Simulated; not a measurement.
All numbers below come from DFT PBE, scalar-relativistic, plane waves, PAW. Settings: cutoff 420 eV, Γ-centred meshes spaced at most about 0.3 Å⁻¹, and about 0.25 Å⁻¹ or finer for metals (2π included), Gaussian smearing. No spin polarisation in the final relaxations.

These are static total energies at zero pressure. All come from trial cells, and lower structures may exist.

Task: These unrelaxed guesses for Si2GeN are each relaxed within their symmetry. Order them by the energy at which they end, lowest first.
A.

```
Si Ge N
1.0
     2.86069    0.00000    0.00000
    -1.43035    2.47743    0.00000
     0.00000    0.00000    7.77543
Si Ge N
2 1 1
Direct
  0.66667 0.33333 0.31000
  0.66667 0.33333 0.69000
  0.66667 0.33333 0.00000
  0.00000 0.00000 0.50000
```

B.

```
Si Ge N
1.0
     2.93587    0.00000    0.00000
     0.00000    4.02939    0.00000
     0.00000    0.00000    5.22308
Si Ge N
2 1 1
Cartesian
  1.4679 0.0000 4.0458
  1.4679 0.0000 1.1772
  0.0000 0.0000 0.0000
  0.0000 2.0147 2.6115
```

C.

```
Si Ge N
1.0
     3.64942    0.00000    0.00000
     0.00000    3.64942    0.00000
     0.00000    0.00000    5.18848
Si Ge N
2 1 1
Direct
  0.50000 0.00000 0.75750
  0.00000 0.50000 0.24250
  0.00000 0.00000 0.50000
  0.50000 0.50000 0.00000
```

D.

```
Si Ge N
1.0
     2.81451    0.00000    0.00000
     0.00000    2.81451    0.00000
     0.00000    0.00000    7.37260
Si Ge N
2 1 1
Direct
  0.00000 0.00000 0.75077
  0.00000 0.00000 0.24923
  0.50000 0.50000 0.00000
  0.50000 0.50000 0.50000
```

Result: C (ends in P-4m2, 0 meV/atom), A (ends in P-6m2, 225 meV/atom), B (ends in Pmmm, 0.57 eV/atom), D (ends in P4/mmm, 0.59 eV/atom). Even the lowest end lies +0.24 eV/atom against the elements.

Weakly bound directions are ill-defined at this level, which has no dispersion term (P4/mmm), and this can change margins and order among such cells. In P-4m2, P-6m2, Pmmm, P4/mmm an odd number of electrons in the primitive cell allows no gap without spin; a larger cell or a magnetic state could open one. A magnetic state wasn't ruled out in cells without spin, among them P-4m2, P-6m2, Pmmm, P4/mmm. Cells relaxed within their symmetry can be saddle points. Some structure types and database cells were kept out of the candidates from the start, so a known form may be missing.

Cost: 4 of the runs behind this (PBE cell relaxation; inputs of 4 atoms) needed 3.3 to 6.9 min of wall time each, on one thread of Intel Xeon at 2.5 GHz (Skylake/Cascade Lake). Launch command: `dft run input.yaml --threads 1 --pin off --max-ram 2560MiB --backend cpu --events-out ev --progress --plain --runs-dir out`. The hosts were shared with other jobs. The program was a development build.
